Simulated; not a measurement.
Equation of state of tin, fcc

These are results of DFT, LDA (PW92), plane waves (420 eV) with PAW, scalar-relativistic, not measurements. The PAW files were generated under PBE, with cores re-solved for the functional.

The cell is scaled uniformly from the relaxed one, with fractional coordinates and shape fixed. Energies are extrapolated to zero smearing, pressures are those at the given smearing. Magnetic state: spin not included.

```csv
V (Å³/atom),E − E₀ (meV/atom),P (GPa)
22.769,81.1,9.76
23.804,32.4,5.66
24.839,7.0,2.44
25.874,0.0,-0.11
26.909,7.7,-2.14
27.944,27.1,-3.76
28.979,55.8,-5.05
```

Problem. Fit a third-order Birch-Murnaghan equation.

Solution. V₀ = 25.81 Å³/atom, B₀ = 57 GPa, B₀′ = 4.7.

Timing: 7 timed runs behind this took 0.9 to 1.3 s of wall time each (median 0.95 s), on 2 threads (processor not recorded). The program was a development build.
